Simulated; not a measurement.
A plane-wave DFT run (scalar-relativistic PAW potentials unless the input names others): input and command.

```yaml
crystal:
  lattice:
    - [9.1444607347, 0.0, 0.0]
    - [0.0, 6.4661101958, 0.0]
    - [0.0, 0.0, 23.858345551]
  atoms:
    - { symbol: La, position: [0.25, 0.0, 0.3562694648] }
    - { symbol: La, position: [0.75, 0.0, 0.3562694648] }
    - { symbol: Sb, position: [0.25, 0.5, 0.3562694648] }
    - { symbol: Sb, position: [0.75, 0.5, 0.3562694648] }
    - { symbol: La, position: [0.5, 0.5, 0.4520898216] }
    - { symbol: La, position: [0.0, 0.5, 0.4520898216] }
    - { symbol: Sb, position: [0.5, 0.0, 0.4520898216] }
    - { symbol: Sb, position: [0.0, 0.0, 0.4520898216] }
    - { symbol: La, position: [0.75, 0.0, 0.5527761245] }
    - { symbol: La, position: [0.25, 0.0, 0.5527761245] }
    - { symbol: Sb, position: [0.75, 0.5, 0.550991879] }
    - { symbol: Sb, position: [0.25, 0.5, 0.550991879] }
    - { symbol: La, position: [0.0, 0.5, 0.6398295808] }
    - { symbol: La, position: [0.5, 0.5, 0.6398295808] }
    - { symbol: Sb, position: [0.0, 0.0, 0.6468659168] }
    - { symbol: Sb, position: [0.5, 0.0, 0.6468659168] }
basis:
  ecutwfc: 420
kpoints:
  mp_grid: { grid: [1, 2, 1] }
hamiltonian:
  xc: pbe
  dispersion: d3bj
scf:
  occupations: { method: gaussian, width: 0.1 }
output:
  forces: true
  eigenvalues: true
efield:
  axis: 3
  dipole_correction: true
  ramp_width: 0.04
```

```bash
dft run input.yaml --threads 4 --pin off --max-ram 10240MiB --backend cpu --events-out ev --progress --plain --runs-dir out
```

Abridged log:
```
Pseudopotentials: kind: paw
Pseudopotential: La, paw, valence charge 11, recommended cutoff 420 eV (normal)
Pseudopotential: Sb, paw, valence charge 15, recommended cutoff 420 eV (normal)
Functional definition: PBE
Crystal: 16 atoms, lattice volume = 1410.722 Å³
Basis set: ecut = 420 eV, 27569 PW (Γ), exchange–correlation on 128×90×320 points (8 copies of the dense FFT grid, shifted against one another)
Bands: 125, of which v1, the nominal top of the filled ones, is band 104 counted from 1 (103 counted from 0)
Symmetry: 8 space group operations
Space group: Pmm2 (ITA 25), of the structure as read, at distance tolerance 1.1e-4 Å
k-points: 2
Initial density: superposition of atomic densities (neutral atoms: chi_scale 0, normalization atom), corrected by the library's trained network
Initial wavefunctions: pseudopotential atomic-orbital guess
Functional: x = pbe(κ = 0.804, μ = 0.21951497), c = pbe(β = 0.06672455)
SCF iter   1: F=—  HF=-101894.319465 eV  |F-HF|=—  |Δ(HF+E_count)|=         —  Δρ=2.72e-3  dr2=2.82e-1  ethr=1.77e-3  p=-0.082 e·Å  D=-1.05e-2 V/Å  ΔV_dip=0.25 eV  dr2_dipole=2.68e-3  V_vac-E_F(+/−)=3.42/3.17 eV  ⟨swp⟩=10.5  Hψ=1192  notcnv=0
efield: sawtooth ramp at fractional position 0.9816 (placed from the atoms, in the widest stretch of the axis that holds none; the zero of the levels goes with the place), width 0.0400; the density the first Hamiltonian is built on has a dipole p = -0.082 e·Å; the dipole correction subtracts the counter field D = -1.05e-2 V/Å, which shifts the + side's vacuum level by +0.25 eV against the − side's; the planar-averaged density in the ramp window peaks in size at 1.1e-5 e/Å³
SCF iter   2: F=—  HF=-101894.290980 eV  |F-HF|=—  |Δ(HF+E_count)|=   2.85e-2  Δρ=1.47e-3  dr2=8.35e-2  ethr=1.36e-4  p=-0.101 e·Å  D=-1.30e-2 V/Å  ΔV_dip=0.31 eV  dr2_dipole=8.15e-3  V_vac-E_F(+/−)=3.24/2.93 eV  ⟨swp⟩=4.0  Hψ=512  notcnv=0  defer=13
SCF iter   3: F=—  HF=-101894.280508 eV  |F-HF|=—  |Δ(HF+E_count)|=   1.05e-2  Δρ=5.17e-4  dr2=8.03e-3  ethr=4.02e-5  p=-0.088 e·Å  D=-1.13e-2 V/Å  ΔV_dip=0.27 eV  dr2_dipole=1.95e-5  V_vac-E_F(+/−)=3.29/3.02 eV  ⟨swp⟩=2.5  Hψ=388  notcnv=0  defer=13
SCF iter   4: F=—  HF=-101894.279154 eV  |F-HF|=—  |Δ(HF+E_count)|=   1.35e-3  Δρ=1.57e-4  dr2=6.02e-4  ethr=3.86e-6  p=-0.089 e·Å  D=-1.14e-2 V/Å  ΔV_dip=0.27 eV  dr2_dipole=6.96e-5  V_vac-E_F(+/−)=3.29/3.02 eV  ⟨swp⟩=2.0  Hψ=435  notcnv=0  defer=13
SCF iter   5: F=—  HF=-101894.279107 eV  |F-HF|=—  |Δ(HF+E_count)|=   4.71e-5  Δρ=3.58e-5  dr2=7.45e-5  ethr=2.90e-7  p=-0.089 e·Å  D=-1.14e-2 V/Å  ΔV_dip=0.27 eV  dr2_dipole=2.20e-5  V_vac-E_F(+/−)=3.29/3.02 eV  ⟨swp⟩=2.0  Hψ=429  notcnv=0  defer=13
SCF iter   6: F=—  HF=-101894.279217 eV  |F-HF|=—  |Δ(HF+E_count)|=   1.10e-4  Δρ=1.28e-5  dr2=9.79e-6  ethr=3.58e-8  p=-0.089 e·Å  D=-1.14e-2 V/Å  ΔV_dip=0.27 eV  dr2_dipole=2.74e-6  V_vac-E_F(+/−)=3.29/3.02 eV  ⟨swp⟩=2.0  Hψ=442  notcnv=0  defer=12
SCF iter   7: F=—  HF=-101894.279217 eV  |F-HF|=—  |Δ(HF+E_count)|=   5.97e-8  Δρ=4.40e-6  dr2=6.70e-7  ethr=4.71e-9  p=-0.089 e·Å  D=-1.14e-2 V/Å  ΔV_dip=0.27 eV  dr2_dipole=1.95e-7  V_vac-E_F(+/−)=3.29/3.02 eV  ⟨swp⟩=2.0  Hψ=436  notcnv=0  defer=12
SCF iter   8: F=-101894.279217 eV  HF=-101894.279217 eV  |F-HF|=1.04e-8  |Δ(HF+E_count)|=   1.68e-7  Δρ=1.57e-6  dr2=6.87e-8  ethr=4.81e-11  p=-0.089 e·Å  D=-1.14e-2 V/Å  ΔV_dip=0.27 eV  dr2_dipole=1.59e-9  V_vac-E_F(+/−)=3.29/3.02 eV  ⟨swp⟩=21.0  Hψ=1423  notcnv=0
SCF 1 converged in 8 iterations: F = -101894.279217 eV  dr2 = 6.87e-8
SCF converged after 8 iterations
Free energy (F): -101894.279217 eV
Harris-Foulkes:  -101894.279217 eV  (|F-HF|=1.04e-8)
Internal energy: -101894.226633 eV  (E = F + TS)
E sigma→0 (E₀):  -101894.252925 eV
Entropy (-TS):   -0.052585 eV (-3.287 meV/atom)
Fermi energy:    1.972673 eV
Dipole field:    D = -0.011343 V/Å  (p = -0.088433 e·Å, saw-weighted, corrected)
Work function:   Φ+ = 3.2914 eV   Φ− = 3.0208 eV
Levels:          The Fermi level and band energies are counted from a zero that moves with the ramp; work functions are not
  E_disp       = -4.919382  (pairwise vdW)
--- Forces (eV/Å), atoms counted from 1 ---
  atom   1  La     0.00000000     0.00000000     0.96560090
  atom   2  La     0.00000000     0.00000000     0.96560090
  atom   3  Sb     0.00000000     0.00000000     0.30672521
  atom   4  Sb     0.00000000     0.00000000     0.30672521
  atom   5  La     0.00000000     0.00000000    -0.55662402
  atom   6  La     0.00000000     0.00000000    -0.55662402
  atom   7  Sb     0.00000000     0.00000000    -0.79227568
  atom   8  Sb     0.00000000     0.00000000    -0.79227568
  atom   9  La     0.00000000     0.00000000     0.06740762
  atom  10  La     0.00000000     0.00000000     0.06740762
  atom  11  Sb     0.00000000     0.00000000     0.36331724
  atom  12  Sb     0.00000000     0.00000000     0.36331724
  atom  13  La     0.00000000     0.00000000    -0.15959094
  atom  14  La     0.00000000     0.00000000    -0.15959094
  atom  15  Sb     0.00000000     0.00000000    -0.19456749
  atom  16  Sb     0.00000000     0.00000000    -0.19456749
```

Apart from outputs and empty bands, the input differs from a reference run on usual settings in kpoints.mp_grid.grid: [3, 5, 1] → [1, 2, 1]. The reference, at the same geometry (not necessarily relaxed), gave largest force 0.886 eV/Å, no gap on the mesh. This run converged in 8 SCF iterations with an energy at zero smearing 50.02 meV/atom above the reference's, largest force 0.966 eV/Å, gap on the mesh 0.10 eV. Its k mesh is too loose for a converged result.

A gap that opens or closes with the mesh shows a band crossing that one of the meshes misses.

Spin-orbit coupling is left out, which matters for the bands of heavy elements. The rocksalt structure is a prototype's; whether LaSb takes it wasn't checked.

The run took 8.1 s on 4 threads of Arm Neoverse V1, with other jobs on the host, peak memory 2.3 GiB.
